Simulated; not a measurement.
zincblende-structured ThSb

Level of theory: DFT, PBE, scalar-relativistic, no spin polarisation; plane waves to 420 eV with PAW datasets, 8×8×8 k-mesh, Gaussian smearing of 0.05 eV. The datasets are the program's generated set soft_2.

```
CELL_PARAMETERS angstrom
0.00000 3.54156 3.54156
3.54156 0.00000 3.54156
3.54156 3.54156 0.00000
ATOMIC_POSITIONS crystal
Th 0.00000 0.00000 0.00000
Sb 0.25000 0.25000 0.25000
```

This is a trial structure; measured cells of the compound in the Crystallography Open Database are in space group Fm-3m (rock salt).

**Question.** Which orbitals carry the states at the Fermi level, and how many states are there?

**Answer.** Within 0.1 eV of it: Th 6d 62 %, Th 5f 27 % (shares among the projected shells). The density of states at the Fermi level is about 2.4 states/eV per cell, averaged over 0.3 eV.

Density of states (tetrahedra, averaged over 0.3 eV; states/eV per cell of 2 atoms; energy in eV from the Fermi level; projections on Löwdin-orthogonalised atomic orbitals, summed over sites):

| E | total | Th 5f | Th 6d | Sb 5p | Th 7s | Sb 5s |
| --- | --- | --- | --- | --- | --- | --- |
| -4.00 | 0.0 | 0.0 | 0.0 | 0.0 | 0.0 | 0.0 |
| -3.70 | 0.5 | 0.0 | 0.1 | 0.2 | 0.1 | 0.0 |
| -3.40 | 2.1 | 0.1 | 0.5 | 1.1 | 0.3 | 0.0 |
| -3.10 | 4.1 | 0.1 | 0.8 | 2.3 | 0.7 | 0.1 |
| -2.80 | 0.4 | 0.0 | 0.2 | 0.2 | 0.0 | 0.0 |
| -2.50 | 6.3 | 0.2 | 2.4 | 3.5 | 0.0 | 0.0 |
| -2.20 | 3.6 | 0.2 | 1.1 | 2.1 | 0.0 | 0.0 |
| -1.90 | 2.3 | 0.2 | 0.5 | 1.5 | 0.0 | 0.0 |
| -1.60 | 0.7 | 0.1 | 0.1 | 0.5 | 0.0 | 0.0 |
| -1.30 | 0.0 | 0.0 | 0.0 | 0.0 | 0.0 | 0.0 |
| -1.00 | 0.0 | 0.0 | 0.0 | 0.0 | 0.0 | 0.0 |
| -0.70 | 0.0 | 0.0 | 0.0 | 0.0 | 0.0 | 0.0 |
| -0.40 | 1.4 | 0.1 | 1.1 | 0.1 | 0.0 | 0.0 |
| -0.10 | 2.4 | 0.4 | 1.6 | 0.1 | 0.1 | 0.0 |
| 0.20 | 2.6 | 1.1 | 1.1 | 0.1 | 0.2 | 0.0 |
| 0.50 | 7.7 | 4.6 | 2.7 | 0.1 | 0.1 | 0.0 |
| 0.80 | 16.9 | 15.2 | 1.4 | 0.1 | 0.1 | 0.0 |
| 1.10 | 20.4 | 18.2 | 1.8 | 0.2 | 0.1 | 0.0 |
| 1.40 | 7.8 | 3.3 | 4.1 | 0.1 | 0.2 | 0.0 |
| 1.70 | 3.6 | 0.7 | 2.2 | 0.2 | 0.3 | 0.0 |
| 2.00 | 1.9 | 0.4 | 0.9 | 0.2 | 0.2 | 0.0 |
| 2.30 | 0.6 | 0.1 | 0.2 | 0.1 | 0.0 | 0.0 |
| 2.60 | 1.0 | 0.1 | 0.5 | 0.1 | 0.1 | 0.1 |
| 2.90 | 2.2 | 0.2 | 1.2 | 0.3 | 0.1 | 0.2 |
| 3.20 | 2.2 | 0.1 | 1.2 | 0.4 | 0.1 | 0.2 |
| 3.50 | 3.0 | 0.2 | 1.4 | 0.7 | 0.2 | 0.2 |
| 3.80 | 3.3 | 0.2 | 1.4 | 0.9 | 0.2 | 0.2 |

With 27 valence electrons in the calculation's cell and no magnetic order, the bands, two electrons each, can't all be full or empty: band theory demands a metal. (Only strong correlation, outside this picture, could make a Mott insulator of it.) A formal count (Th⁴⁺, Sb³⁻) leaves 1 electron a formula unit beyond the anions' closed shells. It goes into the bands above the anion p states, which fits the metal found.

These numbers lack spin–orbit coupling. Spin polarisation wasn't tried.

A run of the PBE single point behind this (2 atoms in its input) took 23 s of wall time on 2 threads of Arm Neoverse V1, with a peak memory of 0.43 GiB. Command: `dft run input.yaml --threads 2 --pin off --max-ram 3072MiB --backend cpu --events-out ev --progress --plain --runs-dir out`. The host was shared with other jobs. The program was a development build.
